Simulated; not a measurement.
This input for GdS (rocksalt structure, lowered slightly to R-3m when read at 0.01 Å) was spoiled on purpose:

```yaml
crystal:
  lattice:
    - [0.0, 2.8003623393, 2.8003623393]
    - [2.8003623393, 0.0, 2.8003623393]
    - [5.6164501479, 5.6164501479, -0.0157254693]
  atoms:
    - { symbol: Gd, position: [0.5, 0.5, 0.25], spin: 7.0 }
    - { symbol: S, position: [3.4e-09, 3.4e-09, -5.1e-09] }
    - { symbol: Gd, position: [0.5, 0.5, 0.75], spin: -7.0 }
    - { symbol: S, position: [-3.4e-09, -3.4e-09, 0.5000000051] }
basis:
  ecutwfc: "30 meV"
  ecutrho_ratio: 4
kpoints:
  mp_grid: { grid: [10, 10, 5] }
hamiltonian:
  xc: pbe
scf:
  occupations: { method: gaussian, width: 0.05 }
  max_iter: 100
output:
  forces: true
  stress: true
magnetization:
  spin_polarized: true
```

Launched as:
```sh
dft run input.yaml --threads 2 --pin off --max-ram 2662MiB --backend cpu --events-out ev --progress --plain --runs-dir out
```

Task: What is wrong with it?

Result: A cutoff in the wrong unit. Against the sound input: basis.ecutwfc: 420 → "30 meV" (the cap on iterations is only a precaution).

What the program printed:

```
Error: inconsistent input (basis.ecutwfc, kpoints): the smallest per-k basis holds n_pw = 0 plane waves (k-point 1, counted from 0 among those solved) but the deck needs at least 25 band(s) per channel, and no run solves more bands than the smallest per-k basis has plane waves; raise basis.ecutwfc until the smallest per-k basis, which caps the automatic band count, holds at least 25 plane waves
```

The input was refused before any iteration. It ran for 0.11 s on 2 threads of Intel(R) Xeon(R) Platinum 8259CL CPU @ 2.50GHz (Skylake/Cascade Lake), with other jobs on the host, peak memory 0.1 GiB. The run before the change (PBE, 420 eV, 10×10×5 mesh) gave:

| run | P (GPa) | gap on the mesh (eV) | cell moment (μB) | largest force component (eV/Å) |
| --- | --- | --- | --- | --- |
| sound | 0.0 | metal | 0.00 | 0.000 |

The two runs also differ in their start: the sound one had the moments 7.52, 0.00, -7.52, 0.00 μB typed, and went on from the state of an earlier run.

The cell was built from a prototype; rock salt is the usual structure of such lanthanide and actinide compounds.

Of that run: Without a U the 4f levels of Gd lie too near the Fermi level, so their share of the states there, and what hangs on it, is overstated. The run wasn't fully tested for a lower electronic state.
